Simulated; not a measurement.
Computed with DFT PBE, scalar-relativistic, plane waves, PAW. All cells share a 420 eV cutoff and Γ-centred k meshes spaced at most about 0.3 Å⁻¹ (about 0.25 or finer for metals, 2π included). Spin is collinear.

These are static total energies at zero pressure.

Two forms of PdPtCl4 were relaxed alike.

A. (parallel moments up to 0.5 μB)

```xyz
6
Lattice="0.0000 3.9615 3.9615 3.9615 0.0000 3.9615 3.9615 3.9615 0.0000" Properties=species:S:1:pos:R:3 pbc="T T T"
Pd    1.9808    1.9808    1.9808
Pt    0.0000    0.0000    0.0000
Cl    2.9698    2.9698    4.9532
Cl    2.9698    4.9532    2.9698
Cl    4.9532    2.9698    2.9698
Cl    4.9532    4.9532    4.9532
```

B. (parallel moments up to 0.9 μB)

```xyz
6
Lattice="3.6895 -3.9899 0.0000 3.6895 3.9899 0.0000 0.0000 0.0000 7.8855" Properties=species:S:1:pos:R:3 pbc="T T T"
Pd    0.0000    0.0000    0.0000
Pt    3.6895    0.0000    3.9428
Cl    3.6895   -1.7804    0.0000
Cl    3.6895    2.1606    3.9428
Cl    3.6895   -2.1606    3.9428
Cl    3.6895    1.7804    0.0000
```

Question: Which would you expect to be lower, and how large is the difference?

Answer: B is lower, by 0.97 eV/atom. A has space group F-43m (No. 216), 20.7 Å³/atom and no gap on its mesh; B has space group Cmmm (No. 65), 38.7 Å³/atom and no gap. Counting Cl atoms around Pd and Pt (those within 1.25 times the shortest such distance or 1.15 times the sum of covalent radii; the shortest distance is added where it is long for a bond), A has Pd 12 from 3.3 Å, Pt 12 from 3.3 Å and B has Pd 2, Pt 2. Even the lower one lies +0.20 eV/atom against the reference forms of the elements (uncorrected), so neither is stable at this level. In A, Pd is surrounded by 12 Cl at 3.29 Å and 4 Pt at 3.43 Å; Pt has 12 Cl at 3.28 Å and 4 Pd at 3.43 Å; around Cl lie 6 Cl at 2.80 Å, 3 Pt at 3.28 Å and 3 Pd at 3.29 Å. In B, around Pd lie 2 Cl at 2.21 Å; Pt is surrounded by 2 Cl at 2.16 Å; Cl on its first site has 1 Pd at 2.21 Å; 1 more site not described. Both come from invented guesses.

No dispersion correction is applied, so the spacing and binding between layers, chains or molecules are poorly described (Cmmm), and this can change margins and order among such cells. Spin–orbit coupling, which can matter for Pt, is left out. The magnetic state reached may not be the lowest. Cells relaxed within their symmetry can be saddle points. Some types were kept out of the candidates beforehand, so the set may lack a known form.
